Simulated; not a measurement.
## Polymorphs of SiPbS3

These are results of DFT PBE, scalar-relativistic, plane waves, PAW, not measurements. All cells share a 420 eV cutoff and Γ-centred k meshes spaced at most about 0.3 Å⁻¹ (about 0.25 or finer for metals, 2π included). No spin polarisation.

The zero of energy is the elements' standard structures at the same level; no fitted shifts are applied.

Temperature and zero-point effects are left out. The comparison covers the computed candidates alone. Weakly bound directions are ill-defined at this level, which has no dispersion term (Pm, P4mm), and this can change margins and order among such cells. These runs have no spin–orbit coupling, which can matter for Pb. Kohn–Sham gaps at this level usually fall short of measured ones. The missing spin–orbit coupling can work the other way here. The zero gap of Pm-3m at 20.1 Å³/atom, Pm-3m at 27.1 Å³/atom may come from the functional, which often closes small gaps. The reference form of S is held partly by dispersion forces, which this level lacks.

Invented guesses were relaxed alike, and ends that match in structure were merged. ΔE counts from the first row. Coordination counts S atoms around Pb and Si (those within 1.25 times the shortest such distance or 1.15 times the sum of covalent radii, 1.27 where that leaves under three; a plus sign parts nearer from farther groups; the shortest distance is added where it exceeds 1.18 times the sum of covalent radii). The ends were matched against large subsets of the Crystallography Open Database and the Materials Project, so a missing match doesn't prove that a structure is unreported.

```tsv
#	reached from	type and space group	atoms	Å³/atom	coordination	ΔE (meV/atom)	gap on mesh (eV)	in databases
1	a relaxed cell, shaken at random and relaxed again	Pm (No. 6)	5	27.3	Si 2+2, Pb 5	0	1.42	no match
2	calcite type (R-3c)	R-3c (No. 167)	10	20.1	Si 6, Pb 3+6	273	0.32	no match
3	KNbO3 type (R3m)	R3m (No. 160)	5	41.7	Si 3, Pb 3+3	273	0.89	no match
4	CsCdCl3 type (Pm-3m)	cubic perovskite, Pm-3m (No. 221)	5	20.1	Si 6, Pb 12 from 3.3 Å	373	0.00	no match
5	tetragonal perovskite type (P4mm)	P4mm (No. 99)	5	26.7	Si 4 from 2.6 Å, Pb 1+4	779	0.00	no match
6	random cell	P4/mmm (No. 123)	5	24.8	Si 4, Pb 2	1086	0.00	no match
7	Tb3GaC type (Pm-3m)	Pm-3m (No. 221)	5	27.1	Si 12 from 3.6 Å, Pb 6	1418	0.00	no match
```

The lowest: Space group Pm (No. 6), monoclinic, a = 5.920 Å, b = 3.678 Å, c = 6.322 Å, β = 96.6°. Around Si lie 2 S at 2.08 Å and 2 S at 2.29 Å; Pb has 5 S at 2.89–2.97 Å; around S on its first site lie 1 Si at 2.08 Å and 2 Pb at 2.91 Å; S on its second site has 1 Si at 2.08 Å and 2 Pb at 2.97 Å; S on its third site has 2 Si at 2.29 Å and 1 Pb at 2.89 Å. Its energy over the elements is −0.536 eV/atom. It lies below the elements, which doesn't yet make it stable against other compounds or structures. An observed structure of this formula, if there is one, may be missing.

```cif
data_structure
_symmetry_space_group_name_H-M 'Pm'
_symmetry_Int_Tables_number 6
_cell_length_a 5.9204
_cell_length_b 3.6779
_cell_length_c 6.3217
_cell_angle_alpha 90.000
_cell_angle_beta 96.624
_cell_angle_gamma 90.000
_cell_volume 136.74
loop_
_atom_site_label
_atom_site_type_symbol
_atom_site_symmetry_multiplicity
_atom_site_Wyckoff_symbol
_atom_site_fract_x
_atom_site_fract_y
_atom_site_fract_z
_atom_site_occupancy
Si1 Si 1 b 0.22210 0.50000 0.76105 1
Pb1 Pb 1 a 0.66165 0.00000 0.54171 1
S1 S 1 b 0.89386 0.50000 0.84983 1
S2 S 1 b 0.27126 0.50000 0.44013 1
S3 S 1 a 0.41113 0.00000 0.90728 1
```

The second: Space group R-3c (No. 167), trigonal, a = 6.712 Å, c = 15.443 Å. Si has 6 S at 2.37 Å; around Pb lie 3 S at 2.88 Å and 6 S at 3.26 Å; S is surrounded by 2 Si at 2.37 Å, 1 Pb at 2.88 Å, 2 Pb at 3.26 Å and 4 S at 3.26 Å. Counting S atoms around Pb and Si, the first has Si 2+2, Pb 5 and the second has Si 6, Pb 3+6. Cells relaxed within their symmetry can be saddle points.

```xyz
10
Lattice="3.3559 1.9375 5.1478 -3.3559 1.9375 5.1478 0.0000 -3.8751 5.1478" Properties=species:S:1:pos:R:3 pbc="T T T"
Si    0.0000    0.0000    0.0000
Si    0.0000    0.0000    7.7217
Pb    0.0000    0.0000    3.8608
Pb    0.0000    0.0000   11.5825
S    -0.4770    1.9375    9.0086
S    -1.4395   -1.3818    9.0086
S     1.9164   -0.5557    9.0086
S     0.4770   -1.9375    6.4347
S     1.4395    1.3818    6.4347
S    -1.9164    0.5557    6.4347
```

Some types were kept out of the candidates beforehand, so the set may lack a known form.
